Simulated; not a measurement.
Level of theory: DFT PBE, scalar-relativistic, plane waves, PAW. Settings: cutoff 420 eV, Γ-centred meshes spaced at most about 0.3 Å⁻¹ (2π included), Gaussian smearing. No spin polarisation.

Temperature and zero-point effects are left out.

Problem. Which of these relaxed structures of CdF2 is the lowest in energy?
1. Space group P4_2/mnm (No. 136), tetragonal, a = 5.201 Å, c = 3.551 Å. Cd is surrounded by 6 F at 2.26–2.27 Å; F has 3 Cd at 2.26–2.27 Å.
2. Space group R-3m (No. 166), trigonal, a = 3.586 Å, c = 25.290 Å. Cd on its first site has 6 F at 2.28 Å; around Cd on its second site lie 6 F at 2.29 Å; around F on its first site lie 3 Cd at 2.29 Å; F on its second site is surrounded by 3 Cd at 2.28 Å.
3. Space group P4_2/mmc (No. 131), tetragonal, a = 4.295 Å, c = 8.518 Å. Cd is surrounded by 4 F at 2.13–2.15 Å; F on a site of symmetry mmm has 2 Cd at 2.15 Å; F on a site of symmetry -4m2 is surrounded by 2 Cd at 2.13 Å.

Solution. 1. The next of these, cell 2, lies 59 meV/atom higher. Forms: cell 1 rutile type, P4_2/mnm; cell 2 R-3m; cell 3 P4_2/mmc. Counting F atoms around Cd (those within 1.25 times the shortest such distance or 1.15 times the sum of covalent radii, 1.27 where that leaves under three): cell 1 has Cd 6; cell 2 has Cd 6; cell 3 has Cd 4. All come from invented guesses. The lowest form computed isn't among them: it has the fluorite type, space group Fm-3m (No. 225), 13.7 Å³/atom, is reached from a cell as deposited in COD and lies under 1 meV/atom below the best shown.

No dispersion correction is applied, so the spacing and binding between layers, chains or molecules are poorly described (R-3m), and this can change margins and order among such cells. Cells relaxed within their symmetry can be saddle points. Some structure types and database cells were kept out of the candidates from the start, so a known form may be missing.
